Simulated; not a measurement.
Input

```yaml
crystal:
  lattice:
    - [0.0, 1.9140139272, 1.9140139272]
    - [1.9140139272, 0.0, 1.9140139272]
    - [1.9140139272, 1.9140139272, 0.0]
  atoms:
    - { symbol: Mo, position: [0.0, 0.0, 0.0] }
hamiltonian:
  xc: lda
  pseudopotentials:
    kind: paw
    paw:
      Mo: "pseudopotentials/Mo.paw"
basis:
  ecutwfc: 420
  fft_grid_basis: typed
kpoints:
  mp_grid: { grid: [15, 15, 15], shift: [0, 0, 0] }
magnetization:
  spin_polarized: false
scf:
  occupations: { method: fermi_dirac, width: 0.1 }
  lower_state_search: "off"
output:
  stress: true
```

and its output:

```
Warning: the record states the generating functional pbe (its physics header spells it `PBE`), which answers neither for hamiltonian.xc's functional nor for the lda family's — results may be inconsistent (PPs are generated against a specific XC)
Engine: dft, aarch64-unknown-linux-gnu
Pseudopotentials: kind: paw
Pseudopotential: Mo, paw, valence charge 14, recommended cutoff 420 eV (normal) 
Functional definition: SPW92
  exchange = slater_x
  correlation = pw_c
Crystal: 1 atoms, lattice volume = 14.024 Å³
Basis set: ecut = 420 eV, 283 PW (Γ)
Bands: 11, of which v1, the nominal top of the filled ones, is band 7 counted from 1 (6 counted from 0)
Symmetry: 48 space group operations
Space group: Fm-3m (ITA 225), of the structure as read, at distance tolerance 2.4e-5 Å
k-points: 120 of 3375
Non-local potential: Mo, projectors of the file, l = 0: 3, l = 1: 2, l = 2: 2, l = 3: 1
PAW form: soft (Blöchl's): semilocal exchange-correlation on the pseudo side does not see the compensation charge
PAW frozen core: Mo, regenerated for the run's functional, and the local potential with it (the file was generated under x = pbe(κ = 0.804, μ = 0.2195149727645171), c = pbe(β = 0.06672455060314922))
PAW one-centre angular grid: Mo, 590 points (default); XC on 64 Gauss nodes
Initial density: superposition of atomic densities (neutral atoms: chi_scale 0, normalization atom), corrected by the library's trained network
Initial wavefunctions: pseudopotential atomic-orbital guess
Functional: x = slater, c = lda
SCF iter   1: F=—  HF=-4842.348065 eV  |F-HF|=—  |Δ(HF+E_count)|=         —  Δρ=7.48e-3  dr2=4.01e-3  ethr=1.77e-3  ⟨swp⟩=5.0  Hψ=7804  notcnv=0
SCF iter   2: F=—  HF=-4842.347181 eV  |F-HF|=—  |Δ(HF+E_count)|=   8.84e-4  Δρ=3.39e-3  dr2=4.37e-4  ethr=2.87e-5  ⟨swp⟩=1.4  Hψ=2434  notcnv=0
SCF iter   3: F=—  HF=-4842.347186 eV  |F-HF|=—  |Δ(HF+E_count)|=   5.75e-6  Δρ=8.59e-4  dr2=2.78e-5  ethr=3.12e-6  ⟨swp⟩=1.0  Hψ=1315  notcnv=0
SCF iter   4: F=—  HF=-4842.347187 eV  |F-HF|=—  |Δ(HF+E_count)|=   8.17e-7  Δρ=4.70e-5  dr2=1.04e-7  ethr=1.99e-7  ⟨swp⟩=1.0  Hψ=1315  notcnv=0
iter 5 did not close the SCF: its close was put off for the readings that it lacked (scf_convergence_deferred on its scf_iter line)
SCF iter   5: F=-4842.347187 eV  HF=-4842.347187 eV  |F-HF|=3.78e-9  |Δ(HF+E_count)|=   3.72e-9  Δρ=6.85e-6  dr2=4.50e-9  ethr=7.39e-10  ⟨swp⟩=2.3  Hψ=2003  notcnv=0
SCF iter   6: F=-4842.347187 eV  HF=-4842.347187 eV  |F-HF|=9.09e-13  |Δ(HF+E_count)|=   1.98e-9  Δρ=5.33e-7  dr2=1.13e-11  ethr=3.21e-11  ⟨swp⟩=1.9  Hψ=4097  notcnv=0
SCF 1 converged in 6 iterations: F = -4842.347187 eV  dr2 = 1.13e-11
SCF converged after 6 iterations
Free energy (F): -4842.347187 eV
Harris-Foulkes:  -4842.347187 eV  (|F-HF|=9.09e-13)
Internal energy: -4842.308142 eV  (E = F + TS)
E sigma→0 (E₀):  -4842.327664 eV
Entropy (-TS):   -0.039046 eV (-39.046 meV/atom)
Fermi energy:    23.150046 eV
--- Per-component energies (eV) ---
  E_band       = -18.872063
  E_kinetic    = 447.452828
  E_local      = -713.930625  (includes V_loc(G=0)·N_el)
  E_nonlocal   = 149.463507
  E_hartree    = 238.925123
  E_xc         = -184.242518
  E_vxc        = -231.055220  (∫ρ·V_xc dr)
  E_paw        = -3090.284473  (= ΣΔE_a)
  E_vpaw       = -148.652884  (= ΣTr[D̂ρ^β])
  E_aug_tail   = 0.000035  (compensation charges beyond the density's cutoff)
  E_ewald      = -1690.164835
  E_core_change = 0.472816  (= ΣΔE_core)
  E_smearing   = -0.039046  (= −TS)
  E_closure    = -0.000000  (closes the sum)
  Σ components = -4842.347187   (vs F -4842.347187, Δ=0.00e0)
--- Stress (GPa, compression-positive) ---
       26.855128       0.000000      -0.000000
        0.000000      26.855128       0.000000
        0.000000      -0.000000      26.855128
  P = ⅓ Tr σ = 26.8551 GPa (268.551 kbar)
```

Time and hardware: the run behind this took 0.75 s of wall time on 2 threads of Arm Neoverse V1. The host was shared, so the time is rough. The program was a development build.
